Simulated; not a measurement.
The calculation used an electronic-structure code, DFT PBE, scalar-relativistic, plane waves, PAW. All cells share a 420 eV cutoff and Γ-centred k meshes spaced at most about 0.3 Å⁻¹ (about 0.25 or finer for metals, 2π included). No spin polarisation.

Each guess is relaxed in cell and atoms at zero pressure, on a coarse mesh first where it starts far from rest and then on a converged one. The steps can't lower the symmetry of the start, but it can rise. Energies are static (0 K, no zero-point motion).

Two unrelaxed guesses for Ga2Te2O:

A.

```xyz
5
Lattice="4.0922 0.0000 0.0000 -2.0461 3.5439 0.0000 0.0000 0.0000 5.9978" Properties=species:S:1:pos:R:3 pbc="T T T"
Ga    0.0000    0.0000    2.3297
Ga    0.0000    0.0000    3.6682
Te    0.0000    2.3626    2.9989
Te    2.0461    1.1813    2.9989
O     0.0000    0.0000    2.9989
```

B.

```xyz
5
Lattice="4.5254 0.0000 0.0000 -2.2627 3.9191 0.0000 0.0000 0.0000 7.4454" Properties=species:S:1:pos:R:3 pbc="T T T"
Ga    2.2627    1.3064    2.7157
Ga    0.0000    2.6128    4.7297
Te    2.2627    1.3064    5.5517
Te    0.0000    2.6128    1.8937
O     0.0000    0.0000    0.0000
```

Task: Where do they end, and which end is lower?

Result: A ends lower, by 113 meV/atom. A: P6/mmm at 17.4 Å³/atom → P6/mmm at 40.6 Å³/atom; B: P-3m1 at 26.4 Å³/atom → P-3m1 at 21.5 Å³/atom. Counting O or Te atoms around Ga (for each partner element, those within 1.25 times its shortest distance or 1.15 times the sum of covalent radii, where it is the nearest in units of that sum or under 1.3; a plus sign parts groups by distance over the sum of covalent radii), the end of A has Ga 1 and the end of B has Ga 3+1. End of A. Conventional cell: a = 5.280 Å, c = 8.399 Å. Around Ga lie 1 O at 1.93 Å and 6 Te at 3.61 Å; Te has 3 O at 3.05 Å, 3 Te at 3.05 Å and 6 Ga at 3.61 Å; O has 2 Ga at 1.93 Å and 6 Te at 3.05 Å. End of B. Conventional cell: a = 4.115 Å, c = 7.326 Å. Ga has 3 Te at 2.72 Å, 3 Ga at 2.96 Å and 1 Te at 3.08 Å; around Te lie 3 Ga at 2.72 Å, 3 O at 2.79 Å and 1 Ga at 3.08 Å; O has 6 Te at 2.79 Å.

Ends held by symmetry can be saddle points. Neither end is the lowest form computed: that has space group P6_3/mmc (No. 194) and lies 0.65 eV/atom below the better end. Weakly bound directions are ill-defined at this level, which has no dispersion term (P6/mmm), and this can change margins and order among such cells. Spin–orbit coupling, which can matter for Te, is left out. Some candidate types were left out of the draw beforehand, so a known form may be missing.
